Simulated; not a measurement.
## Two states of FeCuSeO

```
Cu Se Fe O
1.0
     3.84448   -0.01514   -0.00327
    -0.01514    3.88271   -0.02907
    -0.00741   -0.06575    8.62749
Cu Se Fe O
2 2 2 2
Direct
  0.72395 0.22224 0.48335
  0.19873 0.73359 0.49639
  0.24170 0.26386 0.33938
  0.75637 0.78310 0.65266
  0.28188 0.75940 0.00419
  0.72160 0.25181 0.00507
  0.25462 0.22652 0.92154
  0.76477 0.76639 0.07766
```

Method: PBE, with U_eff = 6.61 eV on Cu d, U_eff = 4.46 eV on Fe d (all-electron-ortho-atomic projectors); PAW, plane waves to 420 eV, 5×5×2 (shifted by 0, 0.5, 0.5 steps) mesh, cold occupations (width 0.1063 eV), atoms fixed.

State A: Fe5 down, Fe6 up (collinear spin). State B: Fe5 up, Fe6 up (collinear spin).

Which state is lower, and how do they differ?

State A is lower by 36.7 meV an atom at zero smearing.

```json
{"state": "A", "free energy (meV/atom)": "0.0", "largest moment in a small sphere (μB)": "3.26", "net moment (μB/cell)": "0.09", "gap on mesh (eV)": "metal", "pressure (GPa)": "8.8", "largest force (eV/Å)": "2.57"}
{"state": "B", "free energy (meV/atom)": "36.5", "largest moment in a small sphere (μB)": "3.35", "net moment (μB/cell)": "8.38", "gap on mesh (eV)": "metal", "pressure (GPa)": "9.9", "largest force (eV/Å)": "2.66"}
```

Origin: a cell with some sites substituted, so it need not be a known compound. Caveats: another magnetic order, which this cell may not hold, can open a gap; the k mesh is coarse if the cell is a metal; atoms or cell far from equilibrium.

Of two timed runs behind this (inputs of 8 atoms), the shorter needed 1.9 min of wall time and the longer 4 min, on one thread of Arm Neoverse V1. Launch command: `dft run input.yaml --threads 1 --pin off --max-ram 2560MiB --backend cpu --events-out ev --progress --plain --runs-dir out`. The hosts were shared with other jobs. The program was a development build.
